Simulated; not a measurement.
# ScBi: the band gap up the ladder of functionals

One table from this session's results is given with a row withheld; the runs are named, their logs left out.

Code: an electronic-structure code. PAW datasets, plane waves. Values at 0 K without nuclear motion; spin polarisation is off, and the phase may be a hypothetical one.

## The system as given

The cell was relaxed beforehand with r2SCAN.

The sheet's in-plane cell has a = 4.867 Å, b = 4.867 Å (γ = 120.0°), and its outermost atoms lie 0.00 Å apart along the normal. Sc has 3 Bi at 2.81 Å; Bi has 3 Sc at 2.81 Å.

Structure file:

```xyz
2
Lattice="4.8669 0.0000 0.0000 -2.4334 4.2148 0.0000 0.0000 0.0000 24.6000" Properties=species:S:1:pos:R:3 pbc="T T F"
Sc    0.0000    2.8099    8.2000
Bi    2.4334    1.4049    8.2000
```
The sheet repeats along a and b alone.

Set-up of the first run:

The input, input.yaml:

```yaml
crystal:
  lattice:
    - [4.8668867402, 0.0, 0.0]
    - [-2.4334433701, 4.2148475543, 0.0]
    - [0.0, 0.0, 24.6]
  atoms:
    - { symbol: Sc, position: [0.3333333333, 0.6666666667, 0.3333333333] }
    - { symbol: Bi, position: [0.6666666667, 0.3333333333, 0.3333333333] }
  periodic: [true, true, false]
kpoints:
  mp_grid: { grid: [6, 6, 1] }
  band_path:
    path:
      - [0, 0, 0]
      - [0.5, 0, 0]
      - [0.3333333333333, 0.3333333333333, 0]
      - [0, 0, 0]
    npoints: 10
hamiltonian:
  xc: pbe
scf:
  occupations: { method: fermi_dirac, width: 0.02 }
  n_extra_bands: 4
output:
  forces: true
  stress: true
  eigenvalues: true
```

Started as:

```sh
$ dft run input.yaml --threads 2 --pin off --max-ram 29491MiB --backend cpu --events-out ev --progress --plain --runs-dir out
```

Steps of the session up to this table: Band structure with PBE; r2SCAN; HSE06; Single point with PBE+SOC; PBE0; Single point with LDA; Single point with HSE06+SOC; LC-ωPBE at the same geometry; Single point with Hartree-Fock.

One of the session's tables, all rows but one given; the rest of the session is left out.

| level | gap (eV) |
| --- | --- |
| PBE | 1.50 |
| r2SCAN | 1.82 |
| HSE06 | ? |
| PBE+SOC | 1.19 |
| PBE0 | 2.86 |
| LDA | 1.40 |
| HSE06+SOC | 1.80 |
| LC-ωPBE | 6.35 |
| Hartree-Fock | 6.64 |

Q: Estimate the row for HSE06 from the others.

The run gave: gap (eV): 2.16. In the column «gap (eV)» it lies between r2SCAN (1.82) and PBE0 (2.86).

Meshes: PBE 6×6×1, r2SCAN 6×6×1, HSE06 6×6×1, PBE+SOC 6×6×1, PBE0 6×6×1, LDA 6×6×1, HSE06+SOC 6×6×1, LC-ωPBE 6×6×1, Hartree-Fock 6×6×1.

What this shows: The gap runs from 1.19 eV (PBE+SOC) to 6.64 eV (Hartree-Fock). PBE reaches 70 % of the HSE06 value, and r2SCAN 84 %. PBE0 lies 0.70 eV above HSE06, which differs from it by screening the long-range exchange. The levels disagree on whether the gap is direct.

To keep in mind: Warnings in the runs' records: stress exchange threshold loose, stress scf threshold loose.

Time and hardware: 9 timed runs behind this (inputs of 2 atoms) took 3.7 to 80 s of wall time each (median 48 s), on 2 threads of AMD EPYC 7R13 (Zen 3), plus one NVIDIA H100 GPU for 6 of the runs. Among them: LDA single point, 3.7 s on 2 threads; PBE band structure, 6.5 s on 2 threads; r2SCAN single point, 9.9 s on 2 threads; HSE06 single point, 48 s on one NVIDIA H100 GPU, with 2 threads; LC-wPBE single point, 62 s on one NVIDIA H100 GPU, with 2 threads; PBE0 single point, 64 s on one NVIDIA H100 GPU, with 2 threads. The times give a sense of scale, and aren't a controlled comparison. The hosts were shared, and the program was a development build.
